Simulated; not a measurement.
**CoN, relaxation**

Run with:

```bash
dft run input.yaml --threads 2 --pin off --max-ram 4096MiB --backend cpu --events-out ev --progress --plain --runs-dir out
```

input.yaml:

```yaml
crystal:
  lattice:
    - [2.05810369, 2.05810369, 0.0]
    - [-2.05810369, 2.05810369, 0.0]
    - [0.0, 0.0, 4.11620739]
  atoms:
    - { symbol: Co, position: [0.0, 0.0, 0.0], spin: -3.0 }
    - { symbol: Co, position: [0.5, 0.5, 0.5], spin: 3.0 }
    - { symbol: "N", position: [0.0, 0.0, 0.5] }
    - { symbol: "N", position: [0.5, 0.5, 0.0] }
kpoints:
  mp_grid: { grid: [7, 7, 5], shift: [0, 0, 0] }
magnetization:
  spin_polarized: true
scf:
  occupations: { method: fermi_dirac }
  lower_state_search: "off"
hamiltonian:
  pseudopotentials: { kind: paw }
  xc: pbe
basis:
  ecutwfc: 420
  fft_grid_basis: typed
relax:
  max_steps: 40
  cell: { p_target: 5.0 }
output:
  forces: true
  stress: true
  eigenvalues: true
  bader: true
  populations: true
  elf: true
  write_potential: true
  volumetric_format: npy
  dos:
    e_range: [-12, 8]
    de: 0.05
    projected: { site_lists: { Co: [Co], "N": ["N"] } }
  write_density: true
checkpoint:
  read: saved_state
```

Origin of the cell: a known structure type with other elements, at an estimated volume, so it need not be a known compound.

The smearing width isn't typed, so it takes its default of 0.1 eV.

The saved state is a converged single point of the same cell. Its moments changed on the way.

Steps («new basis» is an SCF on plane waves selected anew at the same cell):

| step | ΔH (meV/atom) | max force component (eV/Å) | P (GPa) | volume (Å³) | SCF iterations | step was |
| --- | --- | --- | --- | --- | --- | --- |
| 1 | 0.0 | 0.000 | -17.77 | 34.87 | 29 | accepted |
| 2 | -51.6 | 0.000 | -9.62 | 33.22 | 26 | accepted |
| 3 | -66.3 | 0.000 | 15.59 | 30.62 | 19 | accepted |
| 4 | -72.8 | 0.000 | 4.11 | 31.66 | 17 | accepted |
| 5 | -73.0 | 0.000 | 5.01 | 31.57 | 13 | accepted |
| 6 | -70.7 | 0.000 | 4.67 | 31.57 | 10 | new basis |
| 7 | -70.8 | 0.000 | 5.00 | 31.54 | 13 | accepted |
| 8 | -70.7 | 0.000 | 4.99 | 31.54 | 7 | new basis |

Step 1, with forces in eV/Å:

```xyz
4
Lattice="2.058 2.058 0.000 -2.058 2.058 0.000 0.000 0.000 4.116" Properties=species:S:1:pos:R:3:forces:R:3 pbc="T T T" step=1
Co    0.000    0.000    0.000    0.000    0.000    0.000
Co    0.000    2.058    2.058    0.000    0.000    0.000
N     0.000    0.000    2.058    0.000    0.000    0.000
N     0.000    2.058    0.000    0.000    0.000    0.000
```

Step 2, with forces in eV/Å:

```xyz
4
Lattice="2.025 2.025 0.000 -2.025 2.025 0.000 0.000 0.000 4.050" Properties=species:S:1:pos:R:3:forces:R:3 pbc="T T T" step=2
Co    0.000    0.000    0.000    0.000    0.000    0.000
Co    0.000    2.025    2.025    0.000    0.000    0.000
N     0.000    0.000    2.025    0.000    0.000    0.000
N     0.000    2.025    0.000    0.000    0.000    0.000
```

Step 3, with forces in eV/Å:

```xyz
4
Lattice="1.971 1.971 0.000 -1.971 1.971 0.000 0.000 0.000 3.942" Properties=species:S:1:pos:R:3:forces:R:3 pbc="T T T" step=3
Co    0.000    0.000    0.000    0.000    0.000    0.000
Co    0.000    1.971    1.971    0.000    0.000    0.000
N     0.000    0.000    1.971    0.000    0.000    0.000
N     0.000    1.971    0.000    0.000    0.000    0.000
```

Step 4, with forces in eV/Å:

```xyz
4
Lattice="1.993 1.993 0.000 -1.993 1.993 0.000 0.000 0.000 3.986" Properties=species:S:1:pos:R:3:forces:R:3 pbc="T T T" step=4
Co    0.000    0.000    0.000    0.000    0.000    0.000
Co    0.000    1.993    1.993    0.000    0.000    0.000
N     0.000    0.000    1.993    0.000    0.000    0.000
N     0.000    1.993    0.000    0.000    0.000    0.000
```

Step 6, with forces in eV/Å:

```xyz
4
Lattice="1.991 1.991 0.000 -1.991 1.991 0.000 0.000 0.000 3.982" Properties=species:S:1:pos:R:3:forces:R:3 pbc="T T T" step=6
Co    0.000    0.000    0.000    0.000    0.000    0.000
Co    0.000    1.991    1.991    0.000    0.000    0.000
N     0.000    0.000    1.991    0.000    0.000    0.000
N     0.000    1.991    0.000    0.000    0.000    0.000
```

Step 8, with forces in eV/Å:

```xyz
4
Lattice="1.990 1.990 0.000 -1.990 1.990 0.000 0.000 0.000 3.980" Properties=species:S:1:pos:R:3:forces:R:3 pbc="T T T" step=8
Co    0.000    0.000    0.000    0.000    0.000    0.000
Co    0.000    1.990    1.990    0.000    0.000    0.000
N     0.000    0.000    1.990    0.000    0.000    0.000
N     0.000    1.990    0.000    0.000    0.000    0.000
```

| Item | Value |
| --- | --- |
| Enthalpy lowered by | 70.7 meV/atom |
| Volume change | -9.56 % |
| Final pressure | 4.99 GPa |
| Relaxation steps listed | 8 |

Caveats: a starting moment was lost; no moments, though an odd count or open d shells may carry them; the electronic state may be unstable; the k mesh is coarse if the cell is a metal; the relaxation held the start's symmetry, so the end may be a saddle point; the program can leave such a cell on a higher state.

Time: 29 s on 2 threads of Intel(R) Xeon(R) Platinum 8488C (Sapphire Rapids), on a shared host, peak memory 0.41 GiB, from a saved density.
